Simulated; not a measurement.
The calculation used DFT PBE, scalar-relativistic, plane waves, PAW. All cells share a 420 eV cutoff and Γ-centred k meshes spaced about 0.3 Å⁻¹ or finer (0.25 for metals, 2π included). No spin polarisation.

Temperature and zero-point effects are left out.

Two forms of In₃BiN₂ were relaxed alike.

A.

```xyz
6
Lattice="3.1152 -5.5649 0.0000 3.1152 5.5649 0.0000 0.0000 0.0000 6.3590" Properties=species:S:1:pos:R:3 pbc="T T T"
In    1.5576    2.7824    0.0000
In    1.5576   -2.7824    0.0000
In    0.0000    0.0000    3.1795
Bi    0.0000    0.0000    0.0000
N     3.1152   -0.5563    3.1795
N     3.1152    0.5563    3.1795
```

B.

```xyz
6
Lattice="3.4779 0.0000 0.0000 0.0000 3.2540 5.3779 0.0000 -3.2540 5.3779" Properties=species:S:1:pos:R:3 pbc="T T T"
In    1.7390    0.0000    2.4955
In    0.0000   -1.5907    5.1098
In    0.0000    1.5907    5.1098
Bi    1.7390    0.0000    8.2328
N     0.0000    0.0000    1.2108
N     1.7390    0.0000    4.7310
```

Problem. Which would you expect to be lower, and how large is the difference?

Solution. They are level within the accuracy (under 1 meV/atom apart). A has space group Cmmm (No. 65), 36.7 Å³/atom and no gap on its mesh; B has space group Amm2 (No. 38), 20.3 Å³/atom and no gap. Counting N atoms around Bi and In (those within 1.25 times the shortest such distance or 1.15 times the sum of covalent radii; the shortest distance is added where it is long for a bond; a slash parts the counts of unlike sites), A has In 4 from 3.2 Å/4+4 from 4.2 Å, Bi 8 from 4.5 Å and B has In 3, Bi 9 from 3.5 Å. A holds N–N pairs as short as in free N₂ molecules (shortest 1.11 Å); in B the shortest N–N distance is 3.48 Å. Even the lower one lies +0.38 eV/atom against the reference forms of the elements (uncorrected), so neither is stable at this level. Both come from trial cells of a structure search, whose lowest cell (P1, 54.0 Å³/atom) lies 143 meV/atom below the lower of the two.

The k mesh leaves some 4 meV/atom of noise in the energy of each metallic cell. Spin–orbit coupling, which can matter for Bi, is left out. Cells relaxed within their symmetry can be saddle points. Some candidate types were left out of the draw beforehand, so a known form may be missing.

Time and hardware: 3 of the runs behind this (PBE cell relaxation; inputs of 6 atoms) took 2.7 to 7.4 min of wall time each, on 1 to 4 threads of Arm Neoverse V1. Launch command of the longest: `dft run input.yaml --threads 4 --pin off --max-ram 10240MiB --backend cpu --events-out ev --progress --plain --runs-dir out`. The hosts were shared, and the program was a development build.
